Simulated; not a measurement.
GaIr5: competing structures

Level of theory: DFT PBE, scalar-relativistic, plane waves, PAW. Settings: cutoff 420 eV, Γ-centred meshes spaced at most about 0.3 Å⁻¹, and about 0.25 Å⁻¹ or finer for metals (2π included), Gaussian smearing. No spin polarisation.

Formation energies are uncorrected and refer to the elements' standard structures at the same level.

All energies are static (0 K, no zero-point motion). The comparison covers the computed candidates alone. For metals, differences of a few meV/atom aren't resolved. These runs have no spin–orbit coupling, which can matter for Ir.

Invented guesses were relaxed alike, and ends that match in structure were merged. ΔE counts from the first row. Coordination counts all near atoms (those within 1.25 times the shortest distance at each site). The ends were matched against large subsets of the Crystallography Open Database and the Materials Project, so a missing match doesn't prove that a structure is unreported.

```tsv
#	reached from	type and space group	atoms	Å³/atom	coordination	ΔE (meV/atom)	gap on mesh (eV)	in databases
1	Hf5Pb type (P4/mmm)	P4/mmm (No. 123)	6	14.5	Ga 12, Ir 12	0	0.00	no match
2	a cell proposed by chemical analogy	P-3m1 (No. 164)	6	14.5	Ga 12, Ir 12	2	0.00	no match
3	a cell proposed by chemical analogy	Cmmm (No. 65)	6	14.6	Ga 12, Ir 12	13	0.00	no match
4	a cell proposed by chemical analogy	P-62m (No. 189)	6	14.6	Ga 12, Ir 12	52	0.00	no match
5	MgHg5 type (P-6m2)	P-6m2 (No. 187)	6	14.5	Ga 12, Ir 12	62	0.00	no match
```

The first two are tied within the noise. The first: Space group P4/mmm (No. 123), tetragonal, a = 2.763 Å, c = 11.366 Å. Around Ga lie 8 Ir at 2.69 Å and 4 Ga at 2.76 Å; Ir on a site of symmetry 4mm has 12 Ir at 2.74–2.76 Å; around Ir on a second site of symmetry 4mm lie 4 Ga at 2.69 Å and 8 Ir at 2.74–2.76 Å; around Ir on a site of symmetry 4/mmm lie 12 Ir at 2.74–2.76 Å. Its energy over the elements is −0.06 eV/atom. Whether it is stable depends on the other phases of the system, which aren't compared here. An observed structure of this formula, if there is one, may be missing.

Space group P4/mmm (No. 123). a = 2.763 Å, b = 2.763 Å, c = 11.366 Å, α = 90.00°, β = 90.00°, γ = 90.00°
```json
{"atom": "Ga", "site": "1c", "symmetry": "4/mmm", "x": "0.5000", "y": "0.5000", "z": "0.0000"}
{"atom": "Ir", "site": "2h", "symmetry": "4mm", "x": "0.5000", "y": "0.5000", "z": "0.3316"}
{"atom": "Ir", "site": "2g", "symmetry": "4mm", "x": "0.0000", "y": "0.0000", "z": "0.1625"}
{"atom": "Ir", "site": "1b", "symmetry": "4/mmm", "x": "0.0000", "y": "0.0000", "z": "0.5000"}
```

The second: Space group P-3m1 (No. 164), trigonal, a = 2.766 Å, c = 13.112 Å. Ga is surrounded by 6 Ir at 2.64 Å and 6 Ga at 2.77 Å; around Ir on a site of symmetry 3m lie 3 Ga at 2.64 Å and 9 Ir at 2.76–2.77 Å; Ir on a second site of symmetry 3m is surrounded by 12 Ir at 2.73–2.77 Å; Ir on a site of symmetry -3m is surrounded by 12 Ir at 2.73–2.77 Å. Counting all near atoms, the first and the second both have Ga 12, Ir 12. Cells relaxed within their symmetry can be saddle points.
